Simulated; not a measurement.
# Two states of TiO

```
Ti O
1.0
     4.60267    2.30133    2.30133
     2.30133    4.60267    2.30133
     2.30133    2.30133    4.60267
Ti O
2 2
Direct
  0.00000 0.00000 0.00000
  0.50000 0.50000 0.50000
  0.25000 0.25000 0.25000
  0.75000 0.75000 0.75000
```

Method: PBE, with U_eff = 4.65 eV on Ti d (all-electron-ortho-atomic projectors); PAW, plane waves to 420 eV, 6×6×6 Γ-centred mesh, fermi-dirac occupations (width 0.1 eV), atoms fixed.

State A: Ti1 up, Ti2 down (collinear spin). State B: Ti1 up, Ti2 up (collinear spin).

Which state is lower, and how do they differ?

State A is lower by 47.6 meV an atom at zero smearing.

| state | free energy (meV/atom) | largest moment in a small sphere (μB) | net moment (μB/cell) | gap on mesh (eV) | pressure (GPa) | largest force (eV/Å) |
| --- | --- | --- | --- | --- | --- | --- |
| A | 0.0 | 1.44 | 0.00 | 1.25 | -3.7 | 0.00 |
| B | 47.5 | 1.47 | 4.00 | 0.74 | -1.4 | 0.00 |

Origin: a known structure type with other elements, at an estimated volume, so it need not be a known compound.

Run times: of two timed runs behind this (inputs of 4 atoms), the shorter took 37 s of wall time and the longer 38 s, on one thread (processor not recorded). The program was a development build.
